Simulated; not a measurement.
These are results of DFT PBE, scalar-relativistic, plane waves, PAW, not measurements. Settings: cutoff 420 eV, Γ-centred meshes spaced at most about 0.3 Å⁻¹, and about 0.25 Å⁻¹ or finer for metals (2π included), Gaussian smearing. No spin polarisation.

Temperature and zero-point effects are left out.

Compare these two cells of Sb5Se, each relaxed at this level.

A.

```
Sb Se
1.0
     7.03444    0.00000    0.00000
    -3.51722    6.09200    0.00000
     0.00000    0.00000    4.05198
Sb Se
5 1
Direct
  0.00000 0.67642 0.50000
  0.67642 0.00000 0.50000
  0.32358 0.32358 0.50000
  0.66667 0.33333 0.00000
  0.33333 0.66667 0.00000
  0.00000 0.00000 0.00000
```

B.

```
Sb Se
1.0
     5.94703    0.00000    0.00000
    -2.97351    5.15028    0.00000
     0.00000    0.00000    5.21239
Sb Se
5 1
Cartesian
  0.0000 3.4335 2.6062
  -2.0829 3.6078 0.0000
  4.1659 0.0000 0.0000
  0.8906 1.5425 0.0000
  2.9735 1.7168 2.6062
  0.0000 0.0000 2.6062
```

Question: Which form is favoured at zero pressure, and by what margin per atom?

Answer: A is lower, by 130 meV/atom. A has space group P-62m (No. 189), 28.9 Å³/atom and no gap on its mesh; B has Sb and Se ordered on hcp sites, space group P-62m (No. 189), 26.6 Å³/atom and no gap. Counting Sb atoms around Se (those within 1.25 times the shortest such distance or 1.15 times the sum of covalent radii; the shortest distance is added where it is long for a bond), A has Se 6 and B has Se 12 from 3.2 Å. The lower one is the more open, so pressure narrows the difference. Even the lower one lies +0.14 eV/atom against the reference forms of the elements (uncorrected), so neither is stable at this level. Both come from invented guesses. The lowest form computed isn't among them: it has space group P-6m2 (No. 187), 29.2 Å³/atom and lies 11 meV/atom below the best shown.

Spin–orbit coupling, which can matter for Sb, is left out. Cells relaxed within their symmetry can be saddle points. Some types were kept out of the candidates beforehand, so the set may lack a known form.
